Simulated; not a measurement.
# Yb, omega (AlB2-type): geometry optimisation

All numbers below come from DFT, PBEsol, plane waves (420 eV) with PAW, scalar-relativistic. The PAW files were generated under PBE, with cores re-solved for the functional.

k-point mesh 6×6×8, Fermi-Dirac smearing 0.1 eV, no spin polarisation. Cell and atoms relax.

Starting structure:

```yaml
crystal:
  lattice:
    - [6.1559491183, 0.0, 0.0]
    - [-3.0779745591, 5.3312083209, 0.0]
    - [0.0, 0.0, 3.7735968095]
  atoms:
    - { symbol: Yb, position: [0.0, 0.0, 0.0] }
    - { symbol: Yb, position: [0.3333333333, 0.6666666667, 0.5] }
    - { symbol: Yb, position: [0.6666666667, 0.3333333333, 0.5] }
hamiltonian:
  xc: pbesol
  pseudopotentials:
    kind: paw
    paw:
      Yb: "pseudopotentials/Yb.paw"
basis:
  ecutwfc: 420
  fft_grid_basis: typed
kpoints:
  mp_grid: { grid: [6, 6, 8], shift: [0, 0, 0] }
magnetization:
  spin_polarized: false
scf:
  occupations: { method: fermi_dirac, width: 0.1 }
relax:
  max_steps: 60
  f_tol: 0.01
  cell: {}
```

**Question.** What cell does the relaxation end in?

**Answer.** P6/mmm with a = 5.723 Å, c = 3.397 Å (c/a = 0.594); 32.12 Å³ per atom against 41.28 at the start (-22.2 %).

**Question.** How much energy does the relaxation gain?

**Answer.** 112.3 meV per atom.

Path of the relaxation (the plane waves are chosen anew near the end, which can shift the energy a little):

```csv
step,E − E(final) (meV/atom),V (Å³/atom),P (GPa),max force (eV/Å)
0,112.32,41.281,-3.11,0.000
1,48.17,37.688,-2.36,0.000
2,2.09,33.422,-0.71,0.000
3,-1.18,31.961,0.17,0.000
4,-1.22,32.206,0.01,0.000
5,0.01,32.206,-0.06,0.000
6,-0.03,32.120,0.00,0.000
7,0.00,32.120,0.00,0.000
```

The PBEsol relaxation behind this (3 atoms in its input) took 42 s of wall time on 2 threads (processor not recorded). The program was a development build.
